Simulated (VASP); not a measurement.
Input of a VASP 6.6.1 run:

INCAR

```
PREC = Accurate
ENCUT = 520
EDIFF = 1E-7
ISMEAR = 0
SIGMA = 0.05
LREAL = Auto
LASPH = T
NELM = 100
ALGO = Normal
ISIF = 2
LWAVE = F
LCHARG = T
LELF = T
LVHAR = T
NBANDS = 57
```

The input KPOINTS:

```
Automatic mesh
0
Gamma
  2 2 1
```

File POSCAR:

```
C9N
1.0
    7.3980000000      0.0000000000      0.0000000000
   -3.6990000000      6.4068560000      0.0000000000
    0.0000000000      0.0000000000     11.0000000000
C N
18 2
Direct
    0.0083845735      0.0023741754      0.0921586364
    0.2260304133      0.1083606374      0.0908547273
    0.0033354598      0.3324062536      0.0936384545
    0.2307002865      0.4524130088      0.1157717273
    0.0068365831      0.6689583783      0.0857554545
    0.2277575096      0.7814425671      0.0824762727
    0.3379255192      0.0017393867      0.0823339091
    0.5620871237      0.1153748422      0.0813662727
    0.3444854970      0.3315960278      0.1153445455
    0.5719600230      0.4490795485      0.1040704545
    0.3427829999      0.6758495899      0.0877111818
    0.5569647717      0.7860863425      0.0835364545
    0.6725146446      0.0057738148      0.0823737273
    0.8943913088      0.1145371458      0.0910084545
    0.6780448884      0.3346710149      0.0834484545
    0.8958813028      0.4434630652      0.0842969091
    0.6726735886      0.6766780774      0.1028500909
    0.9016177149      0.7824652216      0.0892575455
    0.3031673888      0.4015023906      0.2295165455
    0.6631889830      0.6080732890      0.2240486364
```

Potentials or basis: VASP PAW LDA potentials, release 64 (C, N).

Launch:

```bash
$ cat potpaw_LDA.64/C/POTCAR potpaw_LDA.64/N/POTCAR > POTCAR
$ mpirun -np 1 vasp_std > vasp.out
```

(1) What does it give for the largest force?

(2) What does it give for the band gap on the k mesh?

Answers

(1) 2.883 eV/Å.

(2) 0.54 eV, indirect (least direct gap 0.77 eV).

Caveat: the k mesh is coarse (spacing up to 0.49 Å⁻¹), so the values aren't converged.

Time and hardware: the LDA single point behind this (20 atoms in its input) took 2.9 min on one MPI rank of Intel Xeon Platinum 8488C (Sapphire Rapids). The host was shared with other jobs.
